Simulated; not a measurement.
**AlB2-type CaSi₂**

Level of theory: DFT, PBE, scalar-relativistic, no spin polarisation; plane waves to 420 eV with PAW datasets, 10×10×8 k-mesh, Gaussian smearing of 0.05 eV; PAW files: the program's generated set soft_2.

```
Ca Si
1.0
     4.09165    0.00000    0.00000
    -2.04582    3.54347    0.00000
     0.00000    0.00000    4.24495
Ca Si
1 2
Direct
  0.00000 0.00000 0.00000
  0.33333 0.66667 0.50000
  0.66667 0.33333 0.50000
```

The start was a prototype's sites filled with these elements. The Crystallography Open Database lists the compound in space group P-3m1, so this is a trial structure.

The cell above was scaled in volume, and shape and atoms were relaxed at each volume within its symmetry. Energies are counted from the cell above.

The cell is relaxed to zero pressure at this level.

```csv
V (Å³/atom),ΔE (meV/atom),P (GPa)
19.39,12.1,3.6
19.69,6.2,2.5
20.11,1.5,1.2
20.52,0.0,0.0
20.93,?,?
21.34,5.2,-1.9
21.95,14.8,-3.1
22.57,28.9,-4.2
```

(1) Fill in the withheld row.

(2) What do the points give for the equilibrium volume, the bulk modulus and its pressure derivative (third-order Birch–Murnaghan)?

Answers:

(1) ΔE (meV/atom): 1.4, P (GPa): -1.0.

(2) V0 = 20.52 Å³/atom, B0 = 55 GPa, B0′ = 5.1.

B0·V0 = 54.9 GPa × 20.52 Å³ = 7.03 eV/atom sets the scale: near the minimum ΔE ≈ ½ B0 V0 x², with x = V/V0 − 1, and a pressure of 0.5 GPa squeezes the volume by about 1 %. At the ends of the curve: x = −5.5 % predicts 10.7 meV/atom and the run gives 12.1; x = +10.0 % predicts 34.9 meV/atom and the run gives 28.9. Compression costs more and expansion less than the parabola says, since the crystal stiffens as it shrinks; B0′ measures that. The run is a metal.

Wall-clock times with 3 atoms in the input, where recorded: PBE fixed-volume relaxation (7 runs), 4.8 to 7.2 s each; PBE single point, 12 s. They ran on 2 threads of Arm Neoverse V2. Launch command: `dft run input.yaml --threads 2 --pin off --max-ram 2662MiB --backend cpu --events-out ev --progress --plain --runs-dir out`. Each time covers all that its run computed. The hosts were shared, and the program was a development build.
